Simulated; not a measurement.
# What DFT gives for ZrCrS$_{2}$

```
CELL_PARAMETERS angstrom
1.80129 3.07045 0.13632
-1.78147 3.05900 0.04444
0.16076 -1.85305 6.55970
ATOMIC_POSITIONS crystal
Zr 0.47228 0.52760 0.50999
Cr 0.00341 0.99086 0.00576
S 0.22377 0.23843 0.81188
S 0.73535 0.79207 0.17681
```

Method: PBE, with U_eff = 4.53 eV on Cr d (all-electron-ortho-atomic projectors), spin-orbit coupling; PAW, plane waves to 420 eV, 6×6×3 (shifted by 0.5, 0, 0.5 steps) mesh, methfessel-paxton occupations (width 0.0517 eV), atoms fixed.

Magnetic state (reached from a saved solution, and it need not be the lowest): Cr2 along (0.41, 0.56, 0.72).

Moments: Cr2 3.64 μB of spin moment in Bader basins; net size 4.03 μB a cell.
Charges: Bader charges in e: Zr +1.27, Cr +1.16, S -1.24 to -1.19. In the mean Zr gives up most and S takes most.
Forces: The largest is on S4: 6.79 eV/Å, components (-0.01, -4.09, 5.42). It makes 159° with the line to a nearest neighbour, Cr2 at 2.06 Å, pointing away from it.
Stress: The pressure is 8.3 GPa (compression positive), so with the atoms held at these fractions the cell would first expand; the forces are large, so a full relaxation may end otherwise. The principal stresses -4.3, -0.3, 29.5 GPa differ, so its shape would change too.
Electronic structure: It is a metal, with about 1.9 states/eV a cell as the mean within 0.25 eV of the Fermi level, mostly Zr d (68 %) and S p (13 %).

Origin: a cell with some sites substituted, so it need not be a known compound. Caveats: another magnetic order, which this cell may not hold, can open a gap; the k mesh is coarse if the cell is a metal; atoms or cell far from equilibrium; the SCF threshold is loose for a stress.

The run behind this (4 atoms in its input) needed 3.3 min of wall time on 2 threads (processor not recorded). The program was a development build.
